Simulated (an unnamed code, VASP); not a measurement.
# Cross-check of C20N between VASP and the unnamed code, part 3 of 3

Aim: how closely do two programs agree when they are given the same cell, functional and k mesh? The cell is taken from a series of runs on this material, whose earlier steps may have relaxed, scaled, displaced or heated it; both programs get it as it stands.

VASP 6.6.1 and the unnamed code.

So far. Step 6 (VASP: single point, PBE, pair 2): The run ends at a pressure of 1.50 GPa, with forces up to 1.2 eV/Å.

## 9. VASP: single point, PBE, pair 3

Level of this step: PBE, spin-polarised from a ferromagnetic start; plane waves and PAW (C, N) (VASP).

The same cell, functional, mesh and smearing now go to VASP, with its own data sets.

INCAR

```
SYSTEM = C20N
PREC = Accurate
ENCUT = 520
EDIFF = 1E-06
NELM = 200
ISMEAR = -1
SIGMA = 0.01
LREAL = Auto
ALGO = Normal
GGA = PE
NBANDS = 176
ISPIN = 2
MAGMOM = 0 0 0 0 0 0 0 0 0 -0 -0 0 0.01 0 0 0 -0 0 -0 0.01 0 0 -0 -0 -0 -0 0 0 0.01 0.01 0 0 -0 -0 0.01 0 0 -0 -0 -0 -0 0 0.01 0 0.01 -0 -0 -0 -0 0 0.01 0.01 0 -0.01 -0.01 -0.01 0.29 0.03 0.03 0.03 0.02 0.02 0.02
LORBIT = 11
LWAVE = .FALSE.
LCHARG = .FALSE.
ISIF = 2
NUPDOWN = 1
LASPH = .TRUE.
GGA_COMPAT = .FALSE.
NCORE = 2
```

POSCAR

```
C20N
1.0
    7.1431247189      0.0000000000      0.0000000000
    0.0000000000      7.1431247189      0.0000000000
    0.0000000000      0.0000000000      7.1431247189
C N
60 3
Direct
    0.0000825457      0.0003782508      0.9996100487
    0.0020511648      0.2511402994      0.2503720973
    0.2508445943      0.0023468699      0.2503720973
    0.2508445943      0.2511402994      0.0015786678
    0.1257376943      0.1260333994      0.1252651973
    0.1284270735      0.3782204225      0.3774522204
    0.3779247174      0.1287227786      0.3774522204
    0.3779247174      0.3782204225      0.1279545765
    0.0014052612      0.0017009662      0.5005428628
    0.9986891448      0.2512371550      0.7488071950
    0.2509414499      0.9989848500      0.7488071950
    0.2516684067      0.2519641117      0.5058145757
    0.1243250376      0.1246207427      0.6240591566
    0.1241418413      0.3765571274      0.8760513144
    0.3762614223      0.1244375464      0.8760513144
    0.0014052612      0.5013110649      0.0009327641
    0.9986891448      0.7495753971      0.2504689529
    0.2516684066      0.5065827778      0.2511959096
    0.2509414499      0.7495753971      0.9982166478
    0.1243250376      0.6248273587      0.1238525406
    0.1241418413      0.8768195165      0.3757889253
    0.3762614223      0.8768195165      0.1236693443
    0.9995853729      0.5008876845      0.5001194824
    0.0020299412      0.7503062974      0.7495380952
    0.2520154519      0.4952447328      0.7483213919
    0.2520154519      0.7490895940      0.4944765308
    0.1287356146      0.6228355571      0.6220673550
    0.1261263352      0.8748346162      0.8740664140
    0.3778140277      0.6240117405      0.8720920876
    0.3778140277      0.8728602897      0.6232435384
    0.5010153598      0.0017009662      0.0009327641
    0.5062870727      0.2519641117      0.2511959097
    0.7492796920      0.9989848500      0.2504689529
    0.7492796920      0.2512371550      0.9982166478
    0.6245316536      0.1246207427      0.1238525406
    0.8765238114      0.1244375464      0.3757889253
    0.8765238114      0.3765571274      0.1236693443
    0.5005919794      0.9998810780      0.5001194824
    0.4949490278      0.2523111570      0.7483213919
    0.7500105923      0.0023256463      0.7495380952
    0.7487938890      0.2523111570      0.4944765308
    0.6225398520      0.1290313197      0.6220673550
    0.6237160354      0.3781097328      0.8720920876
    0.8745389110      0.1264220403      0.8740664140
    0.8725645846      0.3781097328      0.6232435384
    0.5005919794      0.5008876845      0.9991128759
    0.4949490278      0.7490895940      0.2515429549
    0.7487938890      0.4952447328      0.2515429549
    0.7500105923      0.7503062974      0.0015574442
    0.6225398520      0.6228355571      0.1282631176
    0.6237160354      0.8728602897      0.3773415307
    0.8725645846      0.6240117405      0.3773415307
    0.8745389110      0.8748346162      0.1256538382
    0.5068462794      0.7483355141      0.7475673120
    0.7480398090      0.5071419845      0.7475673120
    0.7480398090      0.7483355141      0.5063737824
    0.6354967133      0.6357924184      0.6350242163
    0.6242224561      0.8778057434      0.8770375412
    0.8775100382      0.6245181612      0.8770375412
    0.8775100382      0.8778057434      0.6237499591
    0.3626501681      0.3629458732      0.6364831431
    0.3626501681      0.6372513452      0.3621776711
    0.6369556401      0.3629458732      0.3621776711
```

KPOINTS

```
Automatic mesh
0
Gamma
1 1 1
0 0 0
```

PAW data sets: C and N (PBE family, release 64).

Run with:

```bash
$ mpirun -np 8 vasp_gam
```

Output:

```text
[... set-up lines as in an earlier step ...]
 entering main loop
       N       E                     dE             d eps       ncg     rms          rms(c)
DAV:   1     0.190943306453E+04    0.19094E+04   -0.15558E+05   704   0.151E+03
DAV:   2    -0.397818388720E+03   -0.23073E+04   -0.21325E+04   936   0.349E+02
DAV:   3    -0.576394349112E+03   -0.17858E+03   -0.17588E+03   872   0.938E+01
DAV:   4    -0.580720459069E+03   -0.43261E+01   -0.43020E+01   872   0.155E+01
[...]
DAV:  14    -0.560415775759E+03   -0.30820E-04   -0.19756E-05   816   0.130E-02    0.120E-02
DAV:  15    -0.560415783665E+03   -0.79057E-05   -0.75379E-06   800   0.816E-03    0.412E-03
DAV:  16    -0.560415783907E+03   -0.24201E-06   -0.10883E-06   488   0.302E-03
   1 F= -.56041578E+03 E0= -.56041578E+03  d E =-.932148E-12  mag=     1.0000
```

OUTCAR, selected parts (step 9):

```text
  FREE ENERGIE OF THE ION-ELECTRON SYSTEM (eV)
  ---------------------------------------------------
  free  energy   TOTEN  =      -560.4157839072 eV

  energy  without entropy=     -560.4157839072  energy(sigma->0) =     -560.41578391

 magnetization (x)
# of ion       s       p       d       tot
------------------------------------------
    1       -0.000   0.001   0.000   0.001
    2        0.000   0.000   0.000   0.000
    3        0.000   0.000   0.000   0.000
    4        0.000   0.000   0.000   0.000
    5        0.000   0.001   0.000   0.001
    6        0.000   0.002   0.000   0.002
    7        0.000   0.002   0.000   0.002
    8        0.000   0.002   0.000   0.002
    9        0.000   0.005   0.000   0.005
   10       -0.000  -0.001   0.000  -0.001
   11       -0.000  -0.001   0.000  -0.001
   12        0.000   0.003   0.000   0.003
   13        0.000   0.006   0.000   0.006
[...]
--------------------------------------------------
tot          0.066   0.586   0.000   0.652

[... 1 part as in an earlier step ...]
```

The run ends at a pressure of 1.94 GPa, with forces up to 2.0 eV/Å.

## 10. Comparison

Both answers:

```tsv
quantity	unnamed code	VASP	difference
total moment, fixed by the input (μB)	1.00	1.00	0.00
moment on C57 (μB)	0.29	0.40	-0.11
```

Forces on 7 of the 63 atoms, those with the largest forces and the largest differences (eV/Å; atoms numbered as in POSCAR):

```tsv
atom	unnamed code x, y, z	VASP x, y, z
C54	-1.894, 0.281, 0.281	-1.908, 0.292, 0.292
C55	0.281, -1.894, 0.281	0.292, -1.908, 0.292
C56	0.281, 0.281, -1.894	0.292, 0.292, -1.908
C57	0.496, 0.496, 0.496	0.484, 0.484, 0.484
C58	0.724, -0.227, -0.227	0.722, -0.231, -0.231
C59	-0.227, 0.724, -0.227	-0.231, 0.722, -0.231
C60	-0.227, -0.227, 0.724	-0.231, -0.231, 0.722
```

The forces differ by 6.5 meV/Å r.m.s., which is 2.1 % of the r.m.s. force of 0.316 eV/Å (both taken over all components).

## 11. Summary of results

| Quantity | Value |
| --- | --- |
| r.m.s. force difference (single point, PBE, pair 1) | 3.0 % of the r.m.s. force |
| r.m.s. force difference (single point, PBE, pair 2) | 3.0 % of the r.m.s. force |
| r.m.s. force difference (single point, PBE, pair 3) | 2.1 % of the r.m.s. force |

**Reading.** The r.m.s. force difference is 3.0 % of the r.m.s. force (single point, PBE, pair 2), at about the 3 % picked in this series as the mark of a large difference. 5 further pairs of this series are not shown here. Such differences can come from data sets, numerical settings and the points named under the comparisons, not from the functional's error against experiment.

[Lines on the potential files, build, host, timing and source positions are cut from VASP's logs without a mark.]

[Logs are printed without paths, hosts, clocks, repeated set-up lines and the standing remarks that a program may print on its own settings, such as how far it seeks lower states.]

[Hosts, paths, dates, database ids (printed as entryN), source tags and the programs' standing remarks are cut or masked in the printed files.]

[VASP runs that did not converge can be left out without a line of their own.]
